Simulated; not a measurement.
In BaO (rock salt type) the Ba atom of the primitive cell, with all its periodic images, is moved by 0.06 Å along [111].

```
Ba O
1.0
     0.00000    2.79500    2.79500
     2.79500    0.00000    2.79500
     2.79500    2.79500    0.00000
Ba O
1 1
Direct
  0.00620 0.00620 0.00620
  0.50000 0.50000 0.50000
```

These are results of HSE06, plane waves, all-electron PAW datasets generated for the crystal, point nucleus, not measurements.

Cutoff 340 eV; exchange singularity: regularized; k-mesh 4×4×4 Γ-centred; Fermi–Dirac smearing of 0.05 eV; no spin polarisation; no spin–orbit coupling.

Q: What force results?

A: The force on it along the displacement is -0.0151 eV/Å, a force constant of 0.25 eV/Å². The cell stands under a pressure of -2.2 GPa, which shifts the constant from its value at the relaxed volume.

```tsv
atom	Fx (eV/Å)	Fy (eV/Å)	Fz (eV/Å)
Ba1	-0.0087	-0.0087	-0.0087
O2	0.0087	0.0087	0.0087
```

The k-mesh is modest, so these values aren't fully converged in k.
